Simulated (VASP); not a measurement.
# Ga2S3 (P6_1) in VASP: relaxation of cell and atoms with LDA

Aim: the relaxation of cell and atoms of Ga2S3 with LDA.

Everything below comes from runs of VASP 6.6.1. Logs are shortened: lines on timing, memory, paths and dates and some standing lists are left out, and cuts for length are marked.

**1. The crystal as given**

Symmetry: P6_1, No. 169, hexagonal system. The conventional cell has a = 6.412 Å, b = 6.412 Å, c = 18.050 Å, α = 90.00°, β = 90.00°, γ = 120.00°. Ga (site symmetry 1) is surrounded by 4 S at 2.16 to 2.31 Å. Ga (site symmetry 1) is surrounded by 4 S at 2.17 to 2.32 Å. S (site symmetry 1) is surrounded by 3 Ga at 2.29 to 2.31 Å. S (site symmetry 1) is surrounded by 3 Ga at 2.28 to 2.32 Å. S (site symmetry 1) has 2 Ga at 2.16 to 2.17 Å as nearest neighbours.

The cell was built by a generator and needn't be a form met in nature.

**2. Relaxation of cell and atoms, LDA**

The input, INCAR:

```
PREC = Accurate
ENCUT = 600
EDIFF = 1E-6
ISMEAR = 0
SIGMA = 0.03
LREAL = Auto
LASPH = True
NELM = 80
ALGO = Normal
ISIF = 3
LWAVE = False
LCHARG = False
IBRION = 2
NSW = 90
EDIFFG = -0.01
KPAR = 8
```

The input, KPOINTS:

```
Automatic mesh
0
Gamma
  6 6 2
```

The input, POSCAR:

```
Ga2S3
1.0
    6.4120000000      0.0000000000      0.0000000000
   -3.2060000000      5.5529548900      0.0000000000
    0.0000000000      0.0000000000     18.0500000000
Ga S
12 18
Direct
    0.3449000000      0.3571000000      0.2161500000
    0.9878000000      0.3449000000      0.3828166700
    0.6429000000      0.9878000000      0.5494833300
    0.6551000000      0.6429000000      0.7161500000
    0.0122000000      0.6551000000      0.8828166700
    0.3571000000      0.0122000000      0.0494833300
    0.6771000000      0.6666000000      0.3782700000
    0.0105000000      0.6771000000      0.5449366700
    0.3334000000      0.0105000000      0.7116033300
    0.3229000000      0.3334000000      0.8782700000
    0.9895000000      0.3229000000      0.0449366700
    0.6666000000      0.9895000000      0.2116033300
    0.3232000000      0.3350000000      0.3439300000
    0.9882000000      0.3232000000      0.5105966700
    0.6650000000      0.9882000000      0.6772633300
    0.6768000000      0.6650000000      0.8439300000
    0.0118000000      0.6768000000      0.0105966700
    0.3350000000      0.0118000000      0.1772633300
    0.0002000000      0.3353000000      0.1736300000
    0.6649000000      0.0002000000      0.3402966700
    0.6647000000      0.6649000000      0.5069633300
    0.9998000000      0.6647000000      0.6736300000
    0.3351000000      0.9998000000      0.8402966700
    0.3353000000      0.3351000000      0.0069633300
    0.6625000000      0.6682000000      0.1724600000
    0.9943000000      0.6625000000      0.3391266700
    0.3318000000      0.9943000000      0.5057933300
    0.3375000000      0.3318000000      0.6724600000
    0.0057000000      0.3375000000      0.8391266700
    0.6682000000      0.0057000000      0.0057933300
```

Potentials or basis: VASP PAW LDA potentials, release 64 (Ga_d, S).

The run is started by

```console
cat potpaw_LDA.64/Ga_d/POTCAR potpaw_LDA.64/S/POTCAR > POTCAR
mpirun -np 8 vasp_std > vasp.out
```

OUTCAR:

```text
PREC = Accurate
   ENCUT = 600
   EDIFF = 1E-6
   ISMEAR = 0
   LREAL = Auto
   LASPH = True
   NELM = 80
   ISIF = 3
   IBRION = 2
   NSW = 90
   EDIFFG = -0.01

 ion  position               nearest neighbor table
   1  0.345  0.357  0.216-  25 2.16  19 2.28  18 2.29  13 2.31
   2  0.988  0.345  0.383-  26 2.16  20 2.28  13 2.29  14 2.31
   3  0.643  0.988  0.549-  27 2.16  21 2.28  14 2.29  15 2.31
   4  0.655  0.643  0.716-  28 2.16  22 2.28  15 2.29  16 2.31
   5  0.012  0.655  0.883-  29 2.16  23 2.28  16 2.29  17 2.31
   6  0.357  0.012  0.049-  30 2.16  24 2.28  17 2.29  18 2.31
   7  0.677  0.667  0.378-  26 2.17  20 2.28  13 2.29  21 2.32
   8  0.011  0.677  0.545-  27 2.17  21 2.28  14 2.29  22 2.32
   9  0.333  0.011  0.712-  28 2.17  22 2.28  15 2.29  23 2.32
  10  0.323  0.333  0.878-  29 2.17  23 2.28  16 2.29  24 2.32
  11  0.989  0.323  0.045-  30 2.17  24 2.28  17 2.29  19 2.32
  12  0.667  0.989  0.212-  25 2.17  19 2.28  18 2.29  20 2.32
  13  0.323  0.335  0.344-   7 2.29   2 2.29   1 2.31
  14  0.988  0.323  0.511-   8 2.29   3 2.29   2 2.31
  15  0.665  0.988  0.677-   9 2.29   4 2.29   3 2.31
  16  0.677  0.665  0.844-  10 2.29   5 2.29   4 2.31
  17  0.012  0.677  0.011-  11 2.29   6 2.29   5 2.31
  18  0.335  0.012  0.177-  12 2.29   1 2.29   6 2.31
  19  0.000  0.335  0.174-   1 2.28  12 2.28  11 2.32
  20  0.665  0.000  0.340-   2 2.28   7 2.28  12 2.32
  21  0.665  0.665  0.507-   3 2.28   8 2.28   7 2.32
  22  1.000  0.665  0.674-   4 2.28   9 2.28   8 2.32
  23  0.335  1.000  0.840-   5 2.28  10 2.28   9 2.32
  24  0.335  0.335  0.007-   6 2.28  11 2.28  10 2.32
  25  0.663  0.668  0.172-   1 2.16  12 2.17
  26  0.994  0.663  0.339-   2 2.16   7 2.17
  27  0.332  0.994  0.506-   3 2.16   8 2.17
  28  0.337  0.332  0.672-   4 2.16   9 2.17
  29  0.006  0.337  0.839-   5 2.16  10 2.17
  30  0.668  0.006  0.006-   6 2.16  11 2.17

  LATTYP: Found a hexagonal cell.
 ALAT       =     6.4120000000
 C/A-ratio  =     2.8150343107

  Lattice vectors:

 A1 = (   6.4120000000,   0.0000000000,   0.0000000000)
 A2 = (  -3.2060000000,   5.5529548900,   0.0000000000)
 A3 = (   0.0000000000,   0.0000000000,  18.0500000000)

Analysis of symmetry for initial positions (statically):
=====================================================================
 Subroutine PRICEL returns:
 Original cell was already a primitive cell.

 Routine SETGRP: Setting up the symmetry group for a
 hexagonal supercell.

 Subroutine GETGRP returns: Found  6 space group operations
 (whereof  1 operations were pure point group operations)
 out of a pool of 24 trial point group operations.

The static configuration has the point symmetry C_1 .
 The point group associated with its full space group is C_6 .

Analysis of symmetry for dynamics (positions and initial velocities):
=====================================================================
 Subroutine PRICEL returns:
 Original cell was already a primitive cell.

 Routine SETGRP: Setting up the symmetry group for a
 hexagonal supercell.

 Subroutine GETGRP returns: Found  6 space group operations
 (whereof  1 operations were pure point group operations)
 out of a pool of 24 trial point group operations.

The dynamic configuration has the point symmetry C_1 .
 The point group associated with its full space group is C_6 .

 Subroutine INISYM returns: Found  6 space group operations
 (whereof  1 operations are pure point group operations),
 and found     1 'primitive' translations

----------------------------------------------------------------------------------------

                                     Primitive cell

  volume of cell :     642.6801

  direct lattice vectors                    reciprocal lattice vectors
     6.412000000  0.000000000  0.000000000     0.155957580  0.090042151  0.000000000
    -3.206000000  5.552954890  0.000000000     0.000000000  0.180084301  0.000000000
     0.000000000  0.000000000 18.050000000     0.000000000  0.000000000  0.055401662

  length of vectors
     6.412000000  6.412000001 18.050000000     0.180084301  0.180084301  0.055401662

[... 90 lines left out ...]

 Following reciprocal coordinates:
            Coordinates               Weight
  0.000000  0.000000  0.000000      1.000000
  0.166667  0.000000  0.000000      6.000000
  0.333333 -0.000000  0.000000      6.000000
  0.500000  0.000000  0.000000      3.000000
  0.166667  0.166667  0.000000      6.000000
  0.333333  0.166667  0.000000      6.000000
[... 8 lines left out ...]
 -0.333333  0.500000  0.500000      6.000000
  0.333333  0.333333  0.500000      2.000000
   k-points           NKPTS =     16   k-points in BZ     NKDIM =     16   number of bands    NBANDS=    158
   number of dos      NEDOS =    301   number of ions     NIONS =     30
   total plane-waves  NPLWV = 419904
   dimension x,y,z NGX =    54 NGY =   54 NGZ =  144
   dimension x,y,z NGXF=   108 NGYF=  108 NGZF=  288
   ions per type =              12  18
   NGX,Y,Z   is equivalent  to a cutoff of  14.00, 14.00, 13.26 a.u.
   NGXF,Y,Z  is equivalent  to a cutoff of  28.00, 28.00, 26.53 a.u.
 SYSTEM =  unknown system
   PREC   = accura    normal or accurate (medium, high low for compatibility)
   ISTART =      0    job   : 0-new  1-cont  2-samecut
   ICHARG =      2    charge: 1-file 2-atom 10-const
   ISPIN  =      1    spin polarized calculation?
   LNONCOLLINEAR =      F non collinear calculations
   LSORBIT =      F    spin-orbit coupling
   LASPH  =      T    aspherical Exc in radial PAW
   ENCUT  =  600.0 eV  44.10 Ry    6.64 a.u.  12.81 12.81 36.05*2*pi/ulx,y,z
   NELM   =     80;   NELMIN=  2; NELMDL= -5     # of ELM steps
   EDIFF  = 0.1E-05   stopping-criterion for ELM
   LREAL  =      T    real-space projection
   EDIFFG = -.1E-01   stopping-criterion for IOM
   NSW    =     90    number of steps for IOM
   IBRION =      2    ionic relax: 0-MD 1-quasi-New 2-CG
   NFREE  =      1    steps in history (QN), initial steepest desc. (CG)
   ISIF   =      3    stress and relaxation
   ISYM   =      2    0-nonsym 1-usesym 2-fastsym
   POTIM  = 0.5000    time-step for ionic-motion
   TEBEG  =    0.0;   TEEND  =   0.0 temperature during run
   PSTRESS=    0.0 pullay stress
   NELECT =     264.0000    total number of electrons
   NUPDOWN=      -1.0000    fix difference up-down
   EMIN   =  10.00;   EMAX   =-10.00  energy-range for DOS
   EFERMI =   0.00;   METHOD = LEGACY
   ISMEAR =     0;   SIGMA  =   0.03  broadening in eV -4-tet -1-fermi 0-gaus
   EFERMI_NEDOS =   21; number of points for ismear=-14 and -15
   IALGO  =     38    algorithm
   IMIX   =      4    mixing-type and parameters
     AMIX     =   0.40;   BMIX     =  1.00
     AMIX_MAG =   1.60;   BMIX_MAG =  1.00
  volume/ion in A,a.u.               =      21.42       144.57
  Fermi-wavevector in a.u.,A,eV,Ry     =   1.216964  2.299729 20.150258  1.481002
  Thomas-Fermi vector in A             =   2.352301
   LORBIT       =      0    0 simple, 1 ext, 2 COOP (PROOUT), +10 PAW based schemes
   GGA     = CA    functional components
   LHFCALC =     F    Hartree Fock is set to
   AEXX    =    0.0000 exact exchange contribution
   IVDW    =     0    specifies the selected vdW correction
   LEPSILON=     F    determine dielectric tensor
   LRPA    =     F    only Hartree local field effects (RPA)
 conjugate gradient relaxation of ions
 non-spin polarized calculation
 Gauss-broadening in eV      SIGMA  =   0.03
  energy-cutoff  :      600.00
  volume of cell :      642.68
 maximum number of plane-waves:     21492
 NGX is ok and might be reduce to    54
   NGX = 25   NGY = 25   NGZ = 73

--------------------------------------- Ionic step        1  -------------------------------------------

 number of electron     264.0000009 magnetization

 Free energy of the ion-electron system (eV)
  ---------------------------------------------------
  ext. energy  EPLUGINS =         0.00000000
  ---------------------------------------------------
  free energy    TOTEN  =      -147.39382626 eV

  energy without entropy =     -147.39382626  energy(sigma->0) =     -147.39382626

------------------------ aborting loop because EDIFF is reached ----------------------------------------

  FORCE on cell =-STRESS in cart. coord.  units (eV):
  Direction    XX          YY          ZZ          XY          YZ          ZX
  --------------------------------------------------------------------------------------
  -------------------------------------------------------------------------------------
  Total        3.2616656      3.2616656     -3.7550710      0.0000001     -0.0000000     -0.0000000
  in kB        8.1312094      8.1312094     -9.3612507      0.0000002     -0.0000000     -0.0000000
  external PRESSURE =       2.3003894 kB  Pullay stress =       0.0000000 kB
[... 173 lines left out ...]
  FREE ENERGIE OF THE ION-ELECTRON SYSTEM (eV)
  ---------------------------------------------------
  free  energy   TOTEN  =      -147.4999079251 eV

  energy  without entropy=     -147.4999079251  energy(sigma->0) =     -147.49990793

 E-fermi :   3.6445     XC(G=0):  -9.8702

 val. band max:        3.5152782831   @ k =   0.0000   0.0000   0.0000
 cond. band min:       5.2679771915   @ k =   0.0000   0.0000   0.0000
 fundamental gap:      1.7526989084
 Fermi energy:         3.6444536047

 k-point     1 :       0.0000    0.0000    0.0000
  band No.  band energies     occupation
      1     -11.7266      2.00000
      2     -11.7127      2.00000
      3     -11.7127      2.00000
      4     -11.7061      2.00000
      5     -11.7061      2.00000
      6     -11.7009      2.00000
[... 2341 lines left out ...]
    143       6.3329      0.00000
    144       6.3329      0.00000
 [bands above 144 left out]

[... ionic steps 4 to 31 ...]

--------------------------------------- Ionic step       32  -------------------------------------------

 number of electron     264.0000009 magnetization

------------------------ aborting loop because EDIFF is reached ----------------------------------------
[... 123 lines left out ...]
--------------------------------------- Ionic step       34  -------------------------------------------

 number of electron     264.0000009 magnetization

 Free energy of the ion-electron system (eV)
  ---------------------------------------------------
  ext. energy  EPLUGINS =         0.00000000
  ---------------------------------------------------
  free energy    TOTEN  =      -147.78422899 eV

  energy without entropy =     -147.78422899  energy(sigma->0) =     -147.78422899

 E-fermi :   4.0726     XC(G=0): -10.0825

 val. band max:        3.9400715093   @ k =   0.0000   0.0000   0.0000
 cond. band min:       5.7241822731   @ k =   0.0000   0.0000   0.0000
 fundamental gap:      1.7841107638
 Fermi energy:         4.0725504469

 k-point     1 :       0.0000    0.0000    0.0000
  band No.  band energies     occupation
      1     -11.3252      2.00000
      2     -11.3055      2.00000
      3     -11.3055      2.00000
      4     -11.2997      2.00000
      5     -11.2997      2.00000
      6     -11.2941      2.00000
[... 2341 lines left out ...]
    143       6.6523      0.00000
    144       6.6523      0.00000
 [bands above 144 left out]

------------------------ aborting loop because EDIFF is reached ----------------------------------------

  FORCE on cell =-STRESS in cart. coord.  units (eV):
  Direction    XX          YY          ZZ          XY          YZ          ZX
  --------------------------------------------------------------------------------------
  -------------------------------------------------------------------------------------
  Total        0.1653315      0.1653315      0.0291642      0.0000001     -0.0000000      0.0000000
  in kB        0.4324787      0.4324787      0.0762885      0.0000002     -0.0000000      0.0000000
  external PRESSURE =       0.3137486 kB  Pullay stress =       0.0000000 kB

 VOLUME and BASIS-vectors are no
```

Run time: 2 h. Hardware: 8 MPI ranks of AMD EPYC 9R45 (Zen 5), shared host; peak memory 1.5 GiB.

What came out:

| Item | Value |
| --- | --- |
| Free energy | -147.7842 eV |
| Relaxed volume | 20.42 Å³/atom |
| Relaxed cell | a = 6.299 Å, b = 6.299 Å, c = 17.827 Å, α = 90.00°, β = 90.00°, γ = 120.00° |
| Space group after relaxing (to 0.05 Å) | P6_1 (No. 169) |
| Energy gained by relaxing | 13.0 meV/atom |
| Ionic steps | 34 |
| Pressure after relaxing | 0.0 GPa |
| Largest force after relaxing | 0.009 eV/Å |
| Band gap on the k mesh | 1.78 eV, direct |

Forces on the atoms (eV/Å):
```
Ga  -0.009  0.000  0.002
Ga  -0.004 -0.007  0.002
Ga   0.004 -0.008  0.002
Ga   0.009  0.000  0.002
Ga   0.004  0.007  0.002
Ga  -0.004  0.008  0.002
Ga   0.001 -0.001 -0.002
Ga   0.001  0.000 -0.002
Ga   0.000  0.001 -0.002
Ga  -0.001  0.001 -0.002
Ga  -0.001  0.000 -0.002
Ga   0.000 -0.001 -0.002
S   -0.003 -0.005 -0.001
S    0.003 -0.006 -0.001
S    0.006  0.000 -0.001
S    0.003  0.005 -0.001
S   -0.003  0.006 -0.001
S   -0.006  0.000 -0.001
S    0.000  0.008  0.001
S   -0.007  0.004  0.001
S   -0.006 -0.004  0.001
S    0.000 -0.008  0.001
S    0.007 -0.004  0.001
S    0.006  0.004  0.001
S    0.001  0.005  0.000
S   -0.004  0.003  0.000
S   -0.005 -0.002  0.000
S   -0.001 -0.005  0.000
S    0.004 -0.003  0.000
S    0.005  0.002  0.000
```

Step by step:
```tsv
step	energy change (eV)	largest force (eV/Å)	pressure (GPa)	volume (Å³)
1	0.0000	0.5807	0.23	642.68
2	-0.1038	0.2509	-0.96	645.52
3	-0.1061	0.2480	-0.85	645.15
4	-0.1963	0.2777	-0.34	636.05
5	-0.2637	0.3405	0.94	617.10
6	-0.3146	0.2407	0.64	615.60
7	-0.3437	0.1572	0.21	613.31
8	-0.3559	0.1208	0.07	614.55
9	-0.3666	0.0853	-0.25	617.21
10	-0.3734	0.0804	-0.04	615.98
11	-0.3750	0.0940	0.14	614.99
12	-0.3802	0.0564	0.05	615.40
13	-0.3823	0.0499	-0.02	615.73
14	-0.3808	0.0943	-0.15	616.39
15	-0.3827	0.0552	-0.05	615.91
16	-0.3849	0.0432	-0.04	615.43
17	-0.3860	0.0449	-0.03	614.91
18	-0.3879	0.0303	-0.02	614.17
19	-0.3886	0.0473	0.03	612.84
20	-0.3887	0.0320	0.02	613.20
21	-0.3893	0.0205	0.00	612.89
22	-0.3894	0.0203	-0.02	612.95
23	-0.3897	0.0114	0.02	612.58
24	-0.3897	0.0133	0.07	612.38
25	-0.3899	0.0141	0.02	612.53
26	-0.3900	0.0167	-0.02	612.65
27	-0.3900	0.0226	-0.04	612.87
28	-0.3900	0.0193	0.00	612.72
29	-0.3902	0.0117	-0.02	612.73
30	-0.3902	0.0126	-0.02	612.75
31	-0.3903	0.0113	0.03	612.59
32	-0.3903	0.0118	0.02	612.54
33	-0.3903	0.0131	0.04	612.45
34	-0.3904	0.0089	0.03	612.49
```

Final structure:
```
Ga S
1.0
     6.29863    0.00000    0.00000
    -3.14932    5.45478    0.00000
     0.00000    0.00000   17.82700
Ga S
12 18
Cartesian
  1.0538 1.9552 3.8458
  5.1323 1.8902 6.8170
  0.9292 5.3898 9.7882
  2.0955 3.4996 12.7593
  -1.9830 3.5646 15.7305
  2.2201 0.0650 0.8747
  2.1566 3.6462 6.7794
  -2.0794 3.6908 9.7506
  2.0626 0.0446 12.7217
  0.9927 1.8086 15.6929
  5.2287 1.7640 0.8371
  1.0867 5.4102 3.8082
  1.0271 1.7396 6.1315
  -0.9929 1.7593 9.1027
  4.2786 0.0197 12.0739
  2.1222 3.7152 15.0450
  4.1423 3.6955 0.1892
  -1.1292 5.4350 3.1604
  5.1667 1.9376 3.1388
  0.9053 5.4433 6.1100
  2.0373 3.5057 9.0812
  -2.0173 3.5171 12.0523
  2.2440 0.0115 15.0235
  1.1120 1.9491 0.1677
  2.1339 3.6616 3.0022
  -2.1041 3.6788 5.9733
  2.0606 0.0172 8.9445
  1.0154 1.7932 11.9157
  5.2534 1.7760 14.8868
  1.0887 5.4376 0.0310
```

Levels at points of the mesh, in eV from the valence-band top:
```csv
k point,band 128,band 129,band 130,band 131,band 132,band 133,band 134,band 135,band 136,band 137
"(0.00, 0.00, 0.00)",-0.64,-0.64,-0.39,-0.39,0.00,1.78,2.15,2.48,2.48,2.85
"(0.50, 0.00, 0.00)",-1.13,-0.99,-0.64,-0.40,-0.23,2.12,2.19,2.29,2.49,2.55
"(0.00, 0.00, 0.50)",-0.71,-0.51,-0.51,-0.23,-0.23,2.22,2.22,2.25,2.25,2.83
"(0.50, 0.00, 0.50)",-1.25,-0.83,-0.83,-0.28,-0.28,2.33,2.33,2.39,2.39,2.58
```
